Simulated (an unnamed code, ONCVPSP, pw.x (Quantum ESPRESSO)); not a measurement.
**Equation-of-state test of one ONCV potential (titanium)**

titanium (Ti), optimised norm-conserving Vanderbilt (ONCV), made with ONCVPSP 4.0.1.1 (patched build) (PBE, scalar-relativistic). Core [Ne], reference 3s2 3p6 3d2 4s2. Waves: 3s+4s: rc 1.75 bohr, ncon 4, nbas 9, qcut 7.6 1/bohr, 2 projectors; 3p: rc 1.70 bohr, ncon 4, nbas 8, qcut 9.2 1/bohr, 2 projectors, debl 1.4 Ha; 3d: rc 2.50 bohr, ncon 5, nbas 10, qcut 7.6 1/bohr, 2 projectors, debl 1.4 Ha. Local part: polynomial inside 1.30 bohr (lpopt 3, dvloc0 6 Ha). Core correction: Teter function, fcfact 4.75, rcfact 1.1.

In the p channel the program set the typed energies aside and used -1.428, 0.250 Ha.

Atomic tests: cutoffs needed: 21 Ha and 26 Ha (the cutoffs (Ha) at which the residual kinetic energy of the hardest occupied pseudo-wave falls to 1 and 0.1 mHa per electron); ghost test: no bound ghost flagged; no localised positive-energy state flagged; largest excitation error: +158 meV (all-electron minus pseudo) for 3s2 3p6 3d1 4s0, out of 4 test configurations.

Crystal test: fcc Ti in pw.x 7.5, no spin, 14³ k-points, Fermi–Dirac smearing 0.01 Ry, cutoffs 65/260 Ry. The reference is all-electron LAPW (unnamed code) with the same functional, mesh and smearing; V0 and B0 come from Birch–Murnaghan fits to the pressures at five volumes. Errors are pseudo minus all-electron; Δ is the rms difference of the E(V) curves that follow from these fits, minima aligned, over ±6 % about the mean V0. Mesh and smearing are coarse, so the numbers serve the comparison and aren't converged zero-temperature values; the lattice is a test structure that the element need not adopt.

| V (Å³/atom) | P all-electron (GPa) | P pseudo (GPa) |
| --- | --- | --- |
| 16.608 | 5.83 | 6.02 |
| 17.045 | 2.70 | 2.87 |
| 17.482 | -0.10 | 0.07 |
| 17.919 | -2.60 | -2.43 |
| 18.356 | -4.83 | -4.67 |

All-electron: a0 = 4.119 Å (V0 = 17.47 Å³/atom), B0 = 106.1 GPa.

Pseudopotential: mean pressure error (GPa): +0.17; a0 (Å): 4.121; a0 error (%): +0.05; B0 error (%): -0.4; Δ (meV/atom): 0.7.

Problem. At the middle volume, how do free energy and pressure move when the wave cutoff is lowered (ecutrho kept at four times it)?

Solution.

```json
{"cutoff (Ry)": "29", "shift of F (meV/atom)": "+2116.9", "shift of P (GPa)": "-77.39"}
{"cutoff (Ry)": "39", "shift of F (meV/atom)": "+233.2", "shift of P (GPa)": "-10.34"}
{"cutoff (Ry)": "52", "shift of F (meV/atom)": "+11.2", "shift of P (GPa)": "-0.89"}
```

Input at the middle volume:

```
&control
  calculation='scf', prefix='x', pseudo_dir='./', outdir='./tmp', tstress=.true., disk_io='none'
/
&system
  ibrav=0, nat=1, ntyp=1, ecutwfc=65, ecutrho=260, nbnd=14,
  occupations='smearing', smearing='fd', degauss=0.01
/
&electrons
  conv_thr=1e-09, mixing_beta=0.4, electron_maxstep=70
/
ATOMIC_SPECIES
Ti 1.0 Ti.UPF
CELL_PARAMETERS angstrom
  0.00000000 2.05993590 2.05993590
  2.05993590 0.00000000 2.05993590
  2.05993590 2.05993590 0.00000000
ATOMIC_POSITIONS crystal
Ti 0.0000 0.0000 0.0000
K_POINTS automatic
14 14 14 0 0 0
```

```bash
pw.x < Ti.scf.in > Ti.scf.out
```

Lines of the output:

```
Message from routine setup:
     using ibrav=0 with symmetry is DISCOURAGED, use correct ibrav instead
     lattice parameter (alat)  =       5.5051  a.u.
     unit-cell volume          =     117.9744 (a.u.)^3
     number of electrons       =        12.00
     number of Kohn-Sham states=           14
     kinetic-energy cutoff     =      65.0000  Ry
     charge density cutoff     =     260.0000  Ry
     scf convergence threshold =      1.0E-09
     Exchange-correlation= PBE
     number of k points=   104  Fermi-Dirac smearing, width (Ry)=  0.0100
     iteration #  1     ecut=    65.00 Ry     beta= 0.40
     total energy              =    -118.58382807 Ry
     estimated scf accuracy    <       0.03346213 Ry
     iteration #  2     ecut=    65.00 Ry     beta= 0.40
     total energy              =    -118.58826843 Ry
     estimated scf accuracy    <       0.00129217 Ry
     iteration #  3     ecut=    65.00 Ry     beta= 0.40
     total energy              =    -118.58842477 Ry
     estimated scf accuracy    <       0.00022474 Ry
     iteration #  4     ecut=    65.00 Ry     beta= 0.40
     total energy              =    -118.58843318 Ry
     estimated scf accuracy    <       0.00000529 Ry
     iteration #  5     ecut=    65.00 Ry     beta= 0.40
     total energy              =    -118.58843265 Ry
     estimated scf accuracy    <       0.00000154 Ry
     iteration #  6     ecut=    65.00 Ry     beta= 0.40
     total energy              =    -118.58843286 Ry
     estimated scf accuracy    <          5.7E-09 Ry
     iteration #  7     ecut=    65.00 Ry     beta= 0.40
     total energy              =    -118.58843286 Ry
     estimated scf accuracy    <          4.1E-09 Ry
     iteration #  8     ecut=    65.00 Ry     beta= 0.40
     the Fermi energy is    13.2511 ev
!    total energy              =    -118.58843286 Ry
     estimated scf accuracy    <          5.9E-11 Ry
     smearing contrib. (-TS)   =      -0.00765582 Ry
     The total energy is F=E-TS. E is the sum of the following terms:
     one-electron contribution =     -40.44148724 Ry
     hartree contribution      =      24.02698626 Ry
     xc contribution           =     -17.36425586 Ry
     ewald contribution        =     -84.80202019 Ry
     convergence has been achieved in   8 iterations
          total   stress  (Ry/bohr**3)                   (kbar)     P=        0.75
     Message from routine punch:
     Nothing written, as per user request (disk_io='none')
```

The run at the middle volume (104 k-points, 8 iterations) took about 8.9 s on one core of a shared host (AMD EPYC 9R45 96-Core Processor, 96 threads, 376 GiB, load 51).
